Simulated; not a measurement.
# What a trial cell of Sr₄ZrPt relaxes into

The calculation used an electronic-structure code, DFT PBE, scalar-relativistic, plane waves, PAW. Cutoff 420 eV, Γ-centred k mesh, Gaussian smearing, no spin polarisation in the final step.

Sr₄ZrPt was placed on the zircon structure type (I4_1/amd, No. 141), with Pt in place of Si, Sr in place of O, at a guessed volume.

```
Sr Zr Pt
1.0
    -4.66650    4.66650    4.22584
     4.66650   -4.66650    4.22584
     4.66650    4.66650   -4.22584
Sr Zr Pt
8 2 2
Direct
  0.13680 0.32110 0.81570
  0.07110 0.75540 0.68430
  0.50540 0.32110 0.18430
  0.07110 0.38680 0.31570
  0.61320 0.92890 0.68430
  0.67890 0.86320 0.18430
  0.24460 0.92890 0.31570
  0.67890 0.49460 0.81570
  0.75000 0.25000 0.50000
  0.00000 0.00000 0.00000
  0.25000 0.75000 0.50000
  0.50000 0.50000 0.00000
```

Cell and atoms relax at zero pressure; the relaxation can't lower the symmetry of the start. After a coarse first stage the cell is made exact in the group found at 0.06 Å.

Energies over the elements count from the elements' standard structures at the same level, with no empirical corrections.

Q: Which crystal results?

A: It keeps I4_1/amd (No. 141). The result still has the zircon structure. Conventional cell: a = 10.809 Å, c = 10.162 Å. Around Sr lie 1 Pt at 2.83 Å (next Zr at 3.38 Å); Zr has 4 Sr at 3.38 Å and 4 Sr at 3.79 Å; Pt has 4 Sr at 2.83 Å.

```cif
data_structure
_symmetry_space_group_name_H-M 'I4_1/amd:1'
_symmetry_Int_Tables_number 141
_cell_length_a 10.8093
_cell_length_b 10.8093
_cell_length_c 10.1622
_cell_angle_alpha 90.000
_cell_angle_beta 90.000
_cell_angle_gamma 90.000
_cell_volume 1187.36
loop_
_atom_site_label
_atom_site_type_symbol
_atom_site_symmetry_multiplicity
_atom_site_Wyckoff_symbol
_atom_site_fract_x
_atom_site_fract_y
_atom_site_fract_z
_atom_site_occupancy
Sr1 Sr 16 h 0.50000 0.30758 0.81146 1
Zr1 Zr 4 a 0.00000 0.50000 0.25000 1
Pt1 Pt 4 b 0.50000 0.00000 0.25000 1
```

Q: What are its volume, energy, density and gap?

A: The volume per atom is 49.47 Å³ and the density is 3.56 g/cm³. The energy over the elements is 0.43 eV/atom. The gap on the 6×6×6 mesh is 0 eV (a metal).

The final run used a 6×6×6 mesh on its 12-atom cell and 0.10 eV smearing. For metals, differences of a few meV/atom aren't resolved. Spin–orbit coupling is left out. A structure relaxed within its symmetry needn't be a true minimum.

Cost: 3 runs of about 14 core-minutes in all, on Arm Neoverse V1 (shared hosts).